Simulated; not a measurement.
Computed with DFT PBE, scalar-relativistic, plane waves, PAW. All cells share a 420 eV cutoff and Γ-centred k meshes spaced at most about 0.3 Å⁻¹ (about 0.25 or finer for metals, 2π included). No spin polarisation.

All energies are static (0 K, no zero-point motion).

Two forms of Ti2W3 were relaxed alike.

A.

```yaml
crystal:
  lattice:
    - [-1.59156, 1.59156, 8.06450]
    - [1.59156, -1.59156, 8.06450]
    - [1.59156, 1.59156, -8.06450]
  atoms:
    - { symbol: Ti, position: [0.19380, 0.19380, 0.00000] }
    - { symbol: Ti, position: [0.80620, 0.80620, 0.00000] }
    - { symbol: W, position: [0.00000, 0.00000, 0.00000] }
    - { symbol: W, position: [0.59863, 0.59863, 0.00000] }
    - { symbol: W, position: [0.40137, 0.40137, 0.00000] }
```

B.

```yaml
crystal:
  lattice:
    - [2.24951, 1.29875, 4.59923]
    - [-2.24951, 1.29875, 4.59923]
    - [0.00000, -2.59751, 4.59923]
  atoms:
    - { symbol: Ti, position: [0.79690, 0.79690, 0.79690] }
    - { symbol: Ti, position: [0.20310, 0.20310, 0.20310] }
    - { symbol: W, position: [0.40295, 0.40295, 0.40295] }
    - { symbol: W, position: [0.59705, 0.59705, 0.59705] }
    - { symbol: W, position: [0.00000, 0.00000, 0.00000] }
```

Problem. Which form is favoured at zero pressure, and by what margin per atom?

Solution. B is lower, by 59 meV/atom. A has Ti and W ordered on bcc sites, space group I4/mmm (No. 139), 16.3 Å³/atom and no gap on its mesh; B has Ti and W ordered on bcc sites, space group R-3m (No. 166), 16.1 Å³/atom and no gap. Counting all near atoms (those within 1.25 times the shortest distance at each site; a plus sign parts nearer from farther groups), A has Ti 14, W 8+6 and B has Ti 8+6, W 8+6. Both come from invented guesses. Shaken at random and relaxed again, A came back. Shaken at random and relaxed again, B came back.

Spin–orbit coupling, which can matter for W, is left out.
